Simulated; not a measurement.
Computed with DFT PBE, scalar-relativistic, plane waves, PAW. Settings: cutoff 420 eV, Γ-centred meshes spaced at most about 0.3 Å⁻¹, and about 0.25 Å⁻¹ or finer for metals (2π included), Gaussian smearing. No spin polarisation.

Each guess is relaxed in cell and atoms at zero pressure, on a coarse mesh first where it starts far from rest and then on a converged one. The steps can't lower the symmetry of the start, but it can rise. Energies are static (0 K, no zero-point motion).

Two unrelaxed guesses for InTe₄:

A.

```cif
data_structure
_symmetry_space_group_name_H-M 'P4/mmm'
_symmetry_Int_Tables_number 123
_cell_length_a 4.3820
_cell_length_b 4.3820
_cell_length_c 8.8532
_cell_angle_alpha 90.000
_cell_angle_beta 90.000
_cell_angle_gamma 90.000
_cell_volume 170.00
loop_
_atom_site_label
_atom_site_type_symbol
_atom_site_symmetry_multiplicity
_atom_site_Wyckoff_symbol
_atom_site_fract_x
_atom_site_fract_y
_atom_site_fract_z
_atom_site_occupancy
In1 In 1 d 0.50000 0.50000 0.50000 1
Te1 Te 2 h 0.50000 0.50000 0.86719 1
Te2 Te 2 g 0.00000 0.00000 0.15031 1
```

B.

```cif
data_structure
_symmetry_space_group_name_H-M 'Pm-3m'
_symmetry_Int_Tables_number 221
_cell_length_a 5.8548
_cell_length_b 5.8548
_cell_length_c 5.8548
_cell_angle_alpha 90.000
_cell_angle_beta 90.000
_cell_angle_gamma 90.000
_cell_volume 200.69
loop_
_atom_site_label
_atom_site_type_symbol
_atom_site_symmetry_multiplicity
_atom_site_Wyckoff_symbol
_atom_site_fract_x
_atom_site_fract_y
_atom_site_fract_z
_atom_site_occupancy
In1 In 1 a 0.00000 0.00000 0.00000 1
Te1 Te 3 c 0.00000 0.50000 0.50000 1
Te2 Te 1 b 0.50000 0.50000 0.50000 1
```

Problem. Where do they end, and which end is lower?

Solution. A ends lower, by 232 meV/atom. A: P4/mmm at 34.0 Å³/atom → P4/mmm at 40.8 Å³/atom; B: Pm-3m at 40.1 Å³/atom → Pm-3m at 40.0 Å³/atom. Counting Te atoms around In (those within 1.25 times the shortest such distance or 1.15 times the sum of covalent radii; a plus sign parts nearer from farther groups; the shortest distance is added where it is long for a bond), the end of A has In 2+8 from 3.4 Å and the end of B has In 12+8 from 4.1 Å. The end of B holds Te–Te bonds in all directions (shortest 2.92 Å); in the end of A the shortest Te–Te distance is 3.07 Å, near bonding range too. End of A. Conventional cell: a = 4.239 Å, c = 11.344 Å. In has 2 Te at 3.35 Å, 8 Te at 4.02 Å and 4 In at 4.24 Å; Te on its first site is surrounded by 4 Te at 3.07 Å and 1 In at 3.35 Å; Te on its second site is surrounded by 4 Te at 3.07 Å and 4 In at 4.02 Å. End of B. Conventional cell: a = 5.846 Å. In has 12 Te at 4.13 Å (long contacts); Te on a site of symmetry 4/mmm has 2 Te at 2.92 Å, 4 In at 4.13 Å and 8 Te at 4.13 Å; around Te on a site of symmetry m-3m lie 6 Te at 2.92 Å.

Ends held by symmetry can be saddle points. Neither end is the lowest form computed: that has space group R-3m (No. 166) and lies 149 meV/atom below the better end. Even the lowest of the cells shown lies +0.07 eV/atom against the elements. Weakly bound directions are ill-defined at this level, which has no dispersion term (P4/mmm), and this can change margins and order among such cells. These runs have no spin–orbit coupling, which can matter for Te. In Pm-3m, P4/mmm an odd number of electrons in the primitive cell allows no gap without spin; a larger cell or a magnetic state could open one. Some structure types and database cells were kept out of the candidates from the start, so a known form may be missing.
